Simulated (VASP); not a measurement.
# GdO (F-43m) in VASP: notebook

One crystal, GdO, is run at these levels: PBEsol+U; tasks: single point.

All numbers are computed with VASP 6.6.1; they aren't measurements. Logs are shortened: lines on timing, memory, paths and dates and some standing lists are left out, and cuts for length are marked.

### Step 1. The crystal as given

The structure is cubic, space group F-43m (No. 216). The conventional cell has a = 5.400 Å, b = 5.400 Å, c = 5.400 Å, α = 90.00°, β = 90.00°, γ = 90.00°. Around Gd (site symmetry -43m) lie 4 O at 2.34 Å. O (site symmetry -43m) is surrounded by 4 Gd at 2.34 Å.

The cell comes from a database or a generator and needn't be the stable form of this composition.

### Step 2. Single point, PBEsol+U, collinear spin, ferromagnetic start

File INCAR:

```
PREC = Accurate ; ENCUT = 520
EDIFF = 1E-6 ; ISMEAR = 0
SIGMA = 0.05 ; LREAL = False
LASPH = True ; NELM = 150
ALGO = Normal ; ISIF = 2
LWAVE = False ; LCHARG = False
ISPIN = 2 ; MAGMOM = 7 0
LORBIT = 11 ; LMAXMIX = 6
LDAU = True ; LDAUTYPE = 2
LDAUL = 3 -1 ; LDAUU = 5 0
LDAUJ = 0 0 ; LDAUPRINT = 1
GGA = PS
```

File KPOINTS:

```
Automatic mesh
0
Gamma
  6 6 6
```

File POSCAR:

```
GdO
1.0
    0.0000000000      2.7000000000      2.7000000000
    2.7000000000      0.0000000000      2.7000000000
    2.7000000000      2.7000000000      0.0000000000
Gd O
1 1
Direct
    0.0000000000      0.0000000000      0.0000000000
    0.2500000000      0.2500000000      0.2500000000
```

Potentials or basis: VASP PAW PBE potentials, release 64 (Gd, O).

Launch:

```
$ cat potpaw_PBE.64/Gd/POTCAR potpaw_PBE.64/O/POTCAR > POTCAR
$ mpirun -np 1 vasp_std > vasp.out
```

OUTCAR:

```text
PREC = Accurate
   ENCUT = 520
   EDIFF = 1E-6
   ISMEAR = 0
   LREAL = False
   LASPH = True
   NELM = 150
   ISIF = 2
   ISPIN = 2
   LORBIT = 11
   GGA = PS

 ion  position               nearest neighbor table
   1  0.000  0.000  0.000-   2 2.34   2 2.34   2 2.34   2 2.34
   2  0.250  0.250  0.250-   1 2.34   1 2.34   1 2.34   1 2.34

  LATTYP: Found a face centered cubic cell.
 ALAT       =     5.4000000000

  Lattice vectors:

 A1 = (   0.0000000000,   2.7000000000,   2.7000000000)
 A2 = (   2.7000000000,   0.0000000000,   2.7000000000)
 A3 = (   2.7000000000,   2.7000000000,   0.0000000000)

Analysis of symmetry for initial positions (statically):
=====================================================================
 Subroutine PRICEL returns:
 Original cell was already a primitive cell.

 Routine SETGRP: Setting up the symmetry group for a
 face centered cubic supercell.

 Subroutine GETGRP returns: Found 24 space group operations
 (whereof 24 operations were pure point group operations)
 out of a pool of 48 trial point group operations.

The static configuration has the point symmetry T_d .

Analysis of symmetry for dynamics (positions and initial velocities):
=====================================================================
 Subroutine PRICEL returns:
 Original cell was already a primitive cell.

 Routine SETGRP: Setting up the symmetry group for a
 face centered cubic supercell.

 Subroutine GETGRP returns: Found 24 space group operations
 (whereof 24 operations were pure point group operations)
 out of a pool of 48 trial point group operations.

The dynamic configuration has the point symmetry T_d .

Analysis of structural, dynamic, and magnetic symmetry:
=====================================================================
 Subroutine PRICEL returns:
 Original cell was already a primitive cell.

 Routine SETGRP: Setting up the symmetry group for a
 face centered cubic supercell.

 Subroutine GETGRP returns: Found 24 space group operations
 (whereof 24 operations were pure point group operations)
 out of a pool of 48 trial point group operations.

The overall configuration has the point symmetry T_d .

 Subroutine INISYM returns: Found 24 space group operations
 (whereof 24 operations are pure point group operations),
 and found     1 'primitive' translations

----------------------------------------------------------------------------------------

                                     Primitive cell

  volume of cell :      39.3660

  direct lattice vectors                    reciprocal lattice vectors
     0.000000000  2.700000000  2.700000000    -0.185185185  0.185185185  0.185185185
     2.700000000  0.000000000  2.700000000     0.185185185 -0.185185185  0.185185185
     2.700000000  2.700000000  0.000000000     0.185185185  0.185185185 -0.185185185

  length of vectors
     3.818376618  3.818376618  3.818376618     0.320750150  0.320750150  0.320750150

  position of ions in fractional coordinates (direct lattice)
     0.000000000  0.000000000  0.000000000
     0.250000000  0.250000000  0.250000000

  ion indices of the primitive-cell ions
   primitive index   ion index
                 1           1
                 2           2

----------------------------------------------------------------------------------------

 KPOINTS: Automatic mesh

Automatic generation of k-mesh.
 Grid dimensions read from file:
 generate k-points for:    6    6    6

 Generating k-lattice:

[... 60 lines left out ...]
   POTIM  = 0.5000    time-step for ionic-motion
   TEBEG  =    0.0;   TEEND  =   0.0 temperature during run
   PSTRESS=    0.0 pullay stress
   NELECT =      24.0000    total number of electrons
   NUPDOWN=      -1.0000    fix difference up-down
   EMIN   =  10.00;   EMAX   =-10.00  energy-range for DOS
   EFERMI =   0.00;   METHOD = LEGACY
   ISMEAR =     0;   SIGMA  =   0.05  broadening in eV -4-tet -1-fermi 0-gaus
   EFERMI_NEDOS =   21; number of points for ismear=-14 and -15
   IALGO  =     38    algorithm
   IMIX   =      4    mixing-type and parameters
     AMIX     =   0.40;   BMIX     =  1.00
     AMIX_MAG =   1.60;   BMIX_MAG =  1.00
  volume/ion in A,a.u.               =      19.68       132.83
  Fermi-wavevector in a.u.,A,eV,Ry     =   1.388156  2.623234 26.218100  1.926976
  Thomas-Fermi vector in A             =   2.512309
   LORBIT       =     11    0 simple, 1 ext, 2 COOP (PROOUT), +10 PAW based schemes
 LDA+U is selected, type is set to LDAUTYPE =  2
   angular momentum for each species LDAUL =     3   -1
   U (eV)           for each species LDAUU =   5.0  0.0
   J (eV)           for each species LDAUJ =   0.0  0.0
   GGA     = PS    functional components
   LHFCALC =     F    Hartree Fock is set to
   AEXX    =    0.0000 exact exchange contribution
   IVDW    =     0    specifies the selected vdW correction
   LEPSILON=     F    determine dielectric tensor
   LRPA    =     F    only Hartree local field effects (RPA)
 spin polarized calculation
 Gauss-broadening in eV      SIGMA  =   0.05
  energy-cutoff  :      520.00
  volume of cell :       39.37
 maximum number of plane-waves:      1068
   NGX = 15   NGY = 15   NGZ = 15

atom =   1  type =  1  l = 3

 onsite density matrix

spin component  1

  0.9914 -0.0000 -0.0002  0.0000  0.0000  0.0000  0.0000
 -0.0000  0.9974  0.0000 -0.0000 -0.0000 -0.0000  0.0000
 -0.0002  0.0000  0.9914 -0.0000  0.0000  0.0000  0.0000
  0.0000 -0.0000 -0.0000  0.9912  0.0000  0.0000 -0.0000
  0.0000 -0.0000  0.0000  0.0000  0.9914 -0.0000  0.0002
  0.0000 -0.0000  0.0000  0.0000 -0.0000  0.9916  0.0000
  0.0000  0.0000  0.0000 -0.0000  0.0002  0.0000  0.9914

spin component  2

  0.0037 -0.0000 -0.0001 -0.0000  0.0000  0.0000  0.0000
 -0.0000  0.0132  0.0000 -0.0000 -0.0000 -0.0000  0.0000
 -0.0001  0.0000  0.0038 -0.0000 -0.0000  0.0000 -0.0000
 -0.0000 -0.0000 -0.0000  0.0036  0.0000 -0.0000  0.0000
  0.0000 -0.0000 -0.0000  0.0000  0.0038  0.0000  0.0001
  0.0000 -0.0000  0.0000 -0.0000  0.0000  0.0039 -0.0000
  0.0000  0.0000 -0.0000  0.0000  0.0001 -0.0000  0.0037

 occupancies and eigenvectors

  o =  0.0036  v =  0.0000  0.0000  0.0000  0.0000  0.0000  0.0000  0.0000 -0.0002 -0.0000 -0.0002 -0.0002 -0.6124  0.0000  0.7906      0.0000  0.0000  0.0000  0.0000  0.0000  0.0000  0.0000  0.0000  0.0000  0.0000  0.0000  0.0000  0.0000  0.0000
  o =  0.0036  v =  0.0000  0.0000  0.0000  0.0000  0.0000  0.0000  0.0000  0.7906 -0.0000  0.6124  0.0006 -0.0002  0.0000  0.0002      0.0000  0.0000  0.0000  0.0000  0.0000  0.0000  0.0000  0.0000  0.0000  0.0000  0.0000  0.0000  0.0000  0.0000
  o =  0.0036  v =  0.0000  0.0000  0.0000  0.0000  0.0000  0.0000  0.0000 -0.0005  0.0000 -0.0004  1.0000 -0.0001  0.0000  0.0002      0.0000  0.0000  0.0000  0.0000  0.0000  0.0000  0.0000  0.0000  0.0000  0.0000  0.0000  0.0000  0.0000  0.0000
  o =  0.0039  v =  0.0000  0.0000  0.0000  0.0000  0.0000  0.0000  0.0000  0.0000 -0.0000 -0.0000  0.0000 -0.0000 -1.0000 -0.0000      0.0000  0.0000  0.0000  0.0000  0.0000  0.0000  0.0000  0.0000  0.0000  0.0000  0.0000  0.0000  0.0000  0.0000
  o =  0.0039  v =  0.0000  0.0000  0.0000  0.0000  0.0000  0.0000  0.0000 -0.0000 -0.0000 -0.0000 -0.0000 -0.7906  0.0000 -0.6124      0.0000  0.0000  0.0000  0.0000  0.0000  0.0000  0.0000  0.0000  0.0000  0.0000  0.0000  0.0000  0.0000  0.0000
  o =  0.0039  v =  0.0000  0.0000  0.0000  0.0000  0.0000  0.0000  0.0000 -0.6124 -0.0000  0.7906 -0.0000  0.0000 -0.0000 -0.0000      0.0000  0.0000  0.0000  0.0000  0.0000  0.0000  0.0000  0.0000  0.0000  0.0000  0.0000  0.0000  0.0000  0.0000
  o =  0.0132  v =  0.0000  0.0000  0.0000  0.0000  0.0000  0.0000  0.0000  0.0000 -1.0000 -0.0000  0.0000  0.0000  0.0000 -0.0000      0.0000  0.0000  0.0000  0.0000  0.0000  0.0000  0.0000  0.0000  0.0000  0.0000  0.0000  0.0000  0.0000  0.0000
  o =  0.9912  v =  0.0000  0.0000  0.0000 -0.9991  0.0255  0.0000 -0.0329  0.0000  0.0000  0.0000  0.0000  0.0000  0.0000  0.0000      0.0000  0.0000  0.0000  0.0000  0.0000  0.0000  0.0000  0.0000  0.0000  0.0000  0.0000  0.0000  0.0000  0.0000
  o =  0.9912  v =  0.7906 -0.0000  0.6124  0.0000  0.0003 -0.0000 -0.0003  0.0000  0.0000  0.0000  0.0000  0.0000  0.0000  0.0000      0.0000  0.0000  0.0000  0.0000  0.0000  0.0000  0.0000  0.0000  0.0000  0.0000  0.0000  0.0000  0.0000  0.0000
  o =  0.9912  v = -0.0003  0.0000 -0.0003  0.0416  0.6118 -0.0000 -0.7899  0.0000  0.0000  0.0000  0.0000  0.0000  0.0000  0.0000      0.0000  0.0000  0.0000  0.0000  0.0000  0.0000  0.0000  0.0000  0.0000  0.0000  0.0000  0.0000  0.0000  0.0000
  o =  0.9916  v = -0.6124 -0.0000  0.7906 -0.0000 -0.0000 -0.0000 -0.0000  0.0000  0.0000  0.0000  0.0000  0.0000  0.0000  0.0000      0.0000  0.0000  0.0000  0.0000  0.0000  0.0000  0.0000  0.0000  0.0000  0.0000  0.0000  0.0000  0.0000  0.0000
  o =  0.9916  v =  0.0000  0.0000  0.0000  0.0000 -0.1952  0.9691 -0.1512  0.0000  0.0000  0.0000  0.0000  0.0000  0.0000  0.0000      0.0000  0.0000  0.0000  0.0000  0.0000  0.0000  0.0000  0.0000  0.0000  0.0000  0.0000  0.0000  0.0000  0.0000
  o =  0.9916  v =  0.0000 -0.0000  0.0000  0.0000  0.7661  0.2469  0.5934  0.0000  0.0000  0.0000  0.0000  0.0000  0.0000  0.0000      0.0000  0.0000  0.0000  0.0000  0.0000  0.0000  0.0000  0.0000  0.0000  0.0000  0.0000  0.0000  0.0000  0.0000
  o =  0.9974  v =  0.0000 -1.0000 -0.0000 -0.0000  0.0000  0.0000 -0.0000  0.0000  0.0000  0.0000  0.0000  0.0000  0.0000  0.0000      0.0000  0.0000  0.0000  0.0000  0.0000  0.0000  0.0000  0.0000  0.0000  0.0000  0.0000  0.0000  0.0000  0.0000

 number of electron      23.9999990 magnetization       7.8837317

 Free energy of the ion-electron system (eV)
  ---------------------------------------------------
  ext. energy  EPLUGINS =         0.00000000
  ---------------------------------------------------
  free energy    TOTEN  =       -22.35471084 eV

  energy without entropy =      -22.35220880  energy(sigma->0) =      -22.35345982

 E-fermi :   3.9060     XC(G=0): -10.2891

 val. band max:        3.8976724387   @ k =   0.1667   0.1667   0.0000
 cond. band min:       4.0285411808   @ k =   0.5000   0.0000   0.0000
 fundamental gap:      0.1308687420
 Fermi energy:         3.9060053628

 spin component 1

 k-point     1 :       0.0000    0.0000    0.0000
  band No.  band energies     occupation
      1     -41.9503      1.00000
      2     -19.1491      1.00000
      3     -19.1491      1.00000
      4     -19.1491      1.00000
      5     -15.3907      1.00000
      6      -4.0387      1.00000
[... 344 lines left out ...]
      6      -4.1052      1.00000
[... 12 lines left out ...]
     19       8.1126      0.00000
     20       9.2135      0.00000
 Fermi energy:         3.9060053628

 spin component 2

 k-point     1 :       0.0000    0.0000    0.0000
  band No.  band energies     occupation
      1     -38.7063      1.00000
      2     -16.7495      1.00000
      3     -16.7495      1.00000
      4     -16.7495      1.00000
      5     -15.2812      1.00000
      6      -1.5546      1.00000
[... 357 lines left out ...]
     19       9.6479      0.00000
     20      10.6941      0.00000

------------------------ aborting loop because EDIFF is reached ----------------------------------------

  FORCE on cell =-STRESS in cart. coord.  units (eV):
  Direction    XX          YY          ZZ          XY          YZ          ZX
  --------------------------------------------------------------------------------------
  -------------------------------------------------------------------------------------
  Total       -0.9432289     -0.9432289     -0.9432289      0.0000000      0.0000000     -0.0000000
  in kB      -38.3889628    -38.3889628    -38.3889628      0.0000000      0.0000000     -0.0000000
  external PRESSURE =     -38.3889628 kB  Pullay stress =       0.0000000 kB

 VOLUME and BASIS-vectors are now :
 -----------------------------------------------------------------------------
  energy-cutoff  :      520.00
  volume of cell :       39.37
      direct lattice vectors                 reciprocal lattice vectors
     0.000000000  2.700000000  2.700000000    -0.185185185  0.185185185  0.185185185
     2.700000000  0.000000000  2.700000000     0.185185185 -0.185185185  0.185185185
     2.700000000  2.700000000  0.000000000     0.185185185  0.185185185 -0.185185185

 POSITION                                       TOTAL-FORCE (eV/Angst)
 -----------------------------------------------------------------------------------
      0.00000      0.00000      0.00000        -0.000000     -0.000000      0.000000
      1.35000      1.35000      1.35000         0.000000      0.000000     -0.000000
 -----------------------------------------------------------------------------------
    total drift:                                0.000000      0.000000      0.000000

  FREE ENERGIE OF THE ION-ELECTRON SYSTEM (eV)
  ---------------------------------------------------
  free  energy   TOTEN  =       -22.3547108358 eV

  energy  without entropy=      -22.3522088032  energy(sigma->0) =      -22.35345982

 total charge

# of ion       s       p       d       f       tot
--------------------------------------------------
    1        2.033   5.622   0.513   6.974  15.142
    2        1.564   3.414   0.000   0.000   4.978
--------------------------------------------------
tot          3.597   9.036   0.513   6.974  20.120

 magnetization (x)

# of ion       s       p       d       f       tot
--------------------------------------------------
    1        0.006  -0.048   0.205   6.905   7.068
    2        0.003  -0.010   0.000   0.000  -0.006
--------------------------------------------------
tot          0.009  -0.057   0.205   6.905   7.062
```

Run time: 46 s. Hardware: 1 thread of Intel Xeon Platinum 8375C at 2.90GHz (Ice Lake), shared host; peak memory 0.19 GiB.

Results:

```yaml
Free_energy: -22.3547 eV
Pressure: -3.8 GPa
Band_gap_on_the_k_mesh: none (metal or under the smearing width)
Net_moment: 7.88 μB per cell
Site_moments: Gd +7.07; O -0.01 μB
Valence_electrons_inside_the_program's_atomic_spheres: Gd 15.14; O 4.98
```

Eigenvalues of the final occupation matrices:
| site | spin | trace | eigenvalues |
| --- | --- | --- | --- |
| site 1 f | 1 | 6.95 | 0.99 0.99 0.99 0.99 0.99 0.99 1.00 |
| site 1 f | 2 | 0.04 | 0.00 0.00 0.00 0.00 0.00 0.00 0.01 |

Caveat: the PAW data sets were made with another functional, which shifts forces and pressure a little; spin-orbit coupling is left out, which moves the levels of the heavy elements; a cell with one magnetic atom can't hold antiferromagnetic order, which such compounds often take.

### Step 3. Single point, PBEsol+U, collinear spin, antiferromagnetic start

File INCAR:

```
PREC     = Accurate       # precision mode
ENCUT    = 520            # plane-wave cutoff, eV
EDIFF    = 1E-6           # SCF threshold, eV
ISMEAR   = 0              # smearing method
SIGMA    = 0.05           # smearing width, eV
LREAL    = False          # projectors in reciprocal space
LASPH    = True           # aspherical terms in the spheres
NELM     = 120            # most SCF steps
ALGO     = Normal         # electronic algorithm
ISIF     = 2              # what is computed and relaxed
LWAVE    = False          # write WAVECAR
LCHARG   = False          # write CHGCAR
ISPIN    = 2              # spin polarisation
MAGMOM   = 7 -7 0 0       # initial moments
LORBIT   = 11             # projections on sites
LMAXMIX  = 6              # l up to which the mixer works
LDAU     = True           # DFT+U
LDAUTYPE = 2            
LDAUL    = 3 -1           # shell
LDAUU    = 5 0            # U, eV
LDAUJ    = 0 0          
LDAUPRINT= 1            
GGA      = PS             # functional
NBANDS   = 36             # bands
```

KPOINTS is that of step 2.

File POSCAR:

```
GdO
1.0
    5.4000000000      2.7000000000      2.7000000000
    2.7000000000      5.4000000000      2.7000000000
    2.7000000000      2.7000000000      5.4000000000
Gd O
2 2
Direct
    0.0000000000      0.0000000000      0.0000000000
    0.5000000000      0.5000000000      0.5000000000
    0.1250000000      0.1250000000      0.1250000000
    0.6250000000      0.6250000000      0.6250000000
```

Potentials or basis: VASP PAW PBE potentials, release 64 (Gd, O).

Launch:

```
$ cat potpaw_PBE.64/Gd/POTCAR potpaw_PBE.64/O/POTCAR > POTCAR
$ mpirun -np 1 vasp_std > vasp.out
```

Wall time 23 min (1 thread of Intel Xeon Platinum 8375C at 2.90GHz (Ice Lake), shared host); peak memory 0.53 GiB.

The run converged, but a check on its numbers failed (symmetry, net force, bounds or a known fault of this set-up), so they aren't taken as properties of the crystal.

Caveat: the result breaks the symmetry of the cell; the PAW data sets were made with another functional, which shifts forces and pressure a little; spin-orbit coupling is left out, which moves the levels of the heavy elements.

### Step 4. Single point, PBEsol+U, collinear spin, ferrimagnetic start

File INCAR:

```
  ALGO = Normal
  EDIFF = 1E-7
  ENCUT = 520
  GGA = PS
  ISIF = 2
  ISMEAR = 0
  ISPIN = 2
  LASPH = T
  LCHARG = T
  LDAU = T
  LDAUJ = 0 0
  LDAUL = 3 -1
  LDAUPRINT = 1
  LDAUTYPE = 2
  LDAUU = 5 0
  LELF = T
  LMAXMIX = 6
  LORBIT = 11
  LREAL = F
  LVHAR = T
  LWAVE = F
  MAGMOM = 7 -3.5 0 0
  NELM = 100
  PREC = Accurate
  SIGMA = 0.05
```

File KPOINTS:

```
k-points
0
Gamma
  6 6 6
```

File POSCAR:

```
GdO
1.0
    2.7000000000      2.7000000000      5.4000000000
    2.7000000000     -2.7000000000      0.0000000000
    2.7000000000      2.7000000000      0.0000000000
Gd O
2 2
Direct
    0.0000000000      0.0000000000      0.0000000000
    0.5000000000      0.5000000000      0.0000000000
    0.2500000000      0.0000000000      0.2500000000
    0.7500000000      0.5000000000      0.2500000000
```

Launch:

```
$ cat potpaw_PBE.64/Gd/POTCAR potpaw_PBE.64/O/POTCAR > POTCAR
$ mpirun -np 1 vasp_std > vasp.out
```

Run time: 16 min. Hardware: 1 thread of Intel Xeon Platinum 8375C at 2.90GHz (Ice Lake), shared host; peak memory 0.34 GiB.

Results (log left out):

| Quantity | Value |
| --- | --- |
| Free energy | -44.5377 eV |
| Pressure | -4.0 GPa |
| Band gap on the k mesh | none (metal or under the smearing width) |
| Net moment | 1.80 μB per cell |
| Site moments | Gd +7.08, -6.62; O +0.04 μB |
| Valence electrons inside the program's atomic spheres | Gd 15.15; O 4.98 |

Stress tensor (GPa, compression positive):
```
-3.93  0.00  0.00
 0.00 -3.93  0.00
 0.00  0.00 -4.05
```

Levels at points of the mesh, in eV from the Fermi level:
Spin up:
| k point | band 21 | band 22 | band 23 | band 24 | band 25 | band 26 | band 27 | band 28 | band 29 | band 30 |
| --- | --- | --- | --- | --- | --- | --- | --- | --- | --- | --- |
| (0.00, 0.00, 0.00) | -5.73 | -4.59 | -4.59 | -2.50 | -0.85 | 0.78 | 2.28 | 2.28 | 2.33 | 2.44 |
| (0.50, 0.00, 0.00) | -5.23 | -5.18 | -5.18 | -0.45 | -0.22 | 0.40 | 0.52 | 2.31 | 2.35 | 2.35 |
| (0.00, 0.50, 0.00) | -5.35 | -5.25 | -5.20 | -0.31 | -0.07 | 1.39 | 1.48 | 1.77 | 2.02 | 2.40 |
| (0.50, 0.50, 0.00) | -5.34 | -5.30 | -5.27 | -0.17 | 0.17 | 1.77 | 1.97 | 2.01 | 2.06 | 2.19 |
| (0.00, 0.50, 0.50) | -5.32 | -4.59 | -4.59 | -0.86 | -0.86 | 0.51 | 0.79 | 2.17 | 2.36 | 2.36 |
| (0.50, 0.50, 0.50) | -4.59 | -4.59 | -4.48 | -0.86 | -0.86 | 0.58 | 1.02 | 2.37 | 2.37 | 2.43 |
Spin down:
```tsv
k point	band 19	band 20	band 21	band 22	band 23	band 24	band 25	band 26	band 27	band 28
(0.00, 0.00, 0.00)	-5.57	-5.57	-5.57	-4.48	-4.48	-1.28	0.52	1.16	2.27	2.27
(0.50, 0.00, 0.00)	-5.96	-5.10	-5.10	-5.04	-5.04	0.73	0.82	1.05	1.12	2.29
(0.00, 0.50, 0.00)	-5.28	-5.20	-5.19	-5.13	-5.08	0.83	1.05	1.73	1.88	2.15
(0.50, 0.50, 0.00)	-5.25	-5.20	-5.16	-5.15	-5.12	0.98	1.38	1.98	2.17	2.18
(0.00, 0.50, 0.50)	-5.30	-5.21	-5.17	-4.49	-4.49	0.51	0.51	0.90	1.26	2.32
(0.50, 0.50, 0.50)	-6.01	-4.60	-4.49	-4.49	-4.37	0.50	0.50	0.96	1.42	2.32
```

Eigenvalues of the final occupation matrices:
```csv
site,spin,trace,eigenvalues
site 1 f,1,6.94,0.99 0.99 0.99 0.99 0.99 0.99 1.00
site 1 f,2,0.03,0.00 0.00 0.00 0.00 0.00 0.00 0.01
site 2 f,1,0.09,0.01 0.01 0.01 0.01 0.01 0.01 0.06
site 2 f,2,6.94,0.99 0.99 0.99 0.99 0.99 0.99 0.99
```

Caveat: the PAW data sets were made with another functional, which shifts forces and pressure a little; spin-orbit coupling is left out, which moves the levels of the heavy elements. The state reached can hang on the start; a lower one may exist.
